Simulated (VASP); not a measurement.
Write the native input for VASP 6.6.1 that does the following.

```
Task                   : single point
Functional             : PBE
Potentials or basis    : VASP PAW PBE potentials, release 64 (Ce, S)
Cutoff                 : 520 eV
k mesh                 : 5 × 5 × 5
Occupations            : gaussian, width 0.05 eV
Spin                   : collinear spin, antiferromagnetic start
Starting moments       : [1.0, -1.0, 0.0, 0.0] μB
Hubbard terms          : Ce f U = 4 eV
Supercell matrix       : [1, 0, 0, 0, 1, 0, 0, 0, 2]
Further INCAR settings : ALGO = Normal; EDIFF = 1e-06; NBANDS = 30
```

The structure of CeS lies in POSCAR:

```
CeS
1.0
    0.0000000000      3.1248557800      3.1248557800
    3.1248557800      0.0000000000      3.1248557800
    6.2497115600      6.2497115600      0.0000000000
Ce S
2 2
Direct
    0.0000000000      0.0000000000      0.0000000000
    0.0000000000      0.0000000000      0.5000000000
    0.2500000000      0.2500000000      0.1250000000
    0.2500000000      0.2500000000      0.6250000000
```

The cell comes from a database or a generator and needn't be the stable form of this composition.

The input as run:

INCAR

```
  PREC = Accurate
  ENCUT = 520
  EDIFF = 1E-6
  ISMEAR = 0
  SIGMA = 0.05
  LREAL = F
  LASPH = T
  NELM = 150
  ALGO = Normal
  ISIF = 2
  LWAVE = F
  LCHARG = T
  ISPIN = 2
  MAGMOM = 1 -1 0 0
  LORBIT = 11
  LMAXMIX = 6
  LDAU = T
  LDAUTYPE = 2
  LDAUL = 3 -1
  LDAUU = 4 0
  LDAUJ = 0 0
  LDAUPRINT = 1
  GGA = PE
  LELF = T
  LVHAR = T
  NBANDS = 30
```

KPOINTS

```
regular mesh
0
Gamma
  5 5 5
```

Potentials or basis: VASP PAW PBE potentials, release 64 (Ce, S).

Launch:

```sh
$ cat potpaw_PBE.64/Ce/POTCAR potpaw_PBE.64/S/POTCAR > POTCAR
$ mpirun -np 1 vasp_std > vasp.out
```

Results of the run:

```
Pressure                                              : 5.3 GPa
Band gap on the k mesh                                : none (metal or under the smearing width)
Net moment                                            : 0.00 μB per cell
Site moments                                          : Ce +1.00, -1.00; S -0.01, +0.01 μB
Valence electrons inside the program's atomic spheres : Ce 9.67; S 3.80
```

Caveat: the magnetic or orbital state may not be the lowest; spin-orbit coupling is left out, which moves the levels of the heavy elements.

Wall time 3.5 min on 1 thread of Intel(R) Xeon(R) Platinum 8559C (Emerald Rapids), on a shared host, peak memory 0.4 GiB.
